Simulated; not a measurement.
The calculation used an electronic-structure code, DFT PBE, scalar-relativistic, plane waves, PAW. Settings: cutoff 420 eV, Γ-centred meshes spaced at most about 0.3 Å⁻¹, and about 0.25 Å⁻¹ or finer for metals (2π included), Gaussian smearing. No spin polarisation.

Temperature and zero-point effects are left out.

Compare these two cells of GaBiTe2Se, each relaxed at this level.

A.

Space group P-6m2 (No. 187). a = 5.334 Å, b = 5.334 Å, c = 6.300 Å, α = 90.00°, β = 90.00°, γ = 120.00°
```tsv
atom	site	symmetry	x	y	z
Ga	1b	-6m2	0.0000	0.0000	0.5000
Bi	1c	-6m2	0.3333	0.6667	0.0000
Te	1d	-6m2	0.3333	0.6667	0.5000
Te	1a	-6m2	0.0000	0.0000	0.0000
Se	1f	-6m2	0.6667	0.3333	0.5000
```

B.

Space group I-4m2 (No. 119). a = 6.106 Å, b = 6.106 Å, c = 10.989 Å, α = 90.00°, β = 90.00°, γ = 90.00°
```
atom  site  symmetry       x       y       z
  Ga    2c      -4m2  0.0000  0.5000  0.2500
  Bi    2a      -4m2  0.0000  0.0000  0.0000
  Te    4f      2mm.  0.0000  0.5000  0.4976
  Se    2d      -4m2  0.5000  0.0000  0.2500
```

Problem. Which is lower in energy, and by how much?

Solution. A is lower, by 238 meV/atom. A has space group P-6m2 (No. 187), 31.0 Å³/atom and no gap on its mesh; B has space group I-4m2 (No. 119), 41.0 Å³/atom and no gap. Counting Se or Te atoms around Bi and Ga (for each partner element, those within 1.25 times its shortest distance or 1.15 times the sum of covalent radii, where it is the nearest in units of that sum or under 1.3; the shortest distance is added where it exceeds 1.18 times the sum of covalent radii), A has Ga 8 from 3.1 Å, Bi 5 and B has Ga 2, Bi 4. The denser one is the lower, and pressure would at first widen the difference. Even the lower one lies +0.05 eV/atom against the reference forms of the elements (uncorrected), so neither is stable at this level. In A, Ga has 3 Se at 3.08 Å and 5 Te at 3.08–3.15 Å; Bi has 5 Te at 3.08–3.15 Å; around Te on its first site lie 3 Se at 3.08 Å, 3 Ga at 3.08 Å and 2 Bi at 3.15 Å; around Se lie 3 Te at 3.08 Å and 3 Ga at 3.08 Å; 1 more site not described. In B, Ga has 2 Te at 2.72 Å; Bi has 4 Te at 3.05 Å; Te has 1 Ga at 2.72 Å, 1 Se at 2.77 Å and 2 Bi at 3.05 Å; Se is surrounded by 2 Te at 2.77 Å. Both come from invented guesses. The lowest form computed isn't among them: it has space group P3m1 (No. 156), 30.3 Å³/atom and lies 149 meV/atom below the best shown.

Spin–orbit coupling, which can matter for Bi and Te, is left out. Cells relaxed within their symmetry can be saddle points. Some types were kept out of the candidates beforehand, so the set may lack a known form.
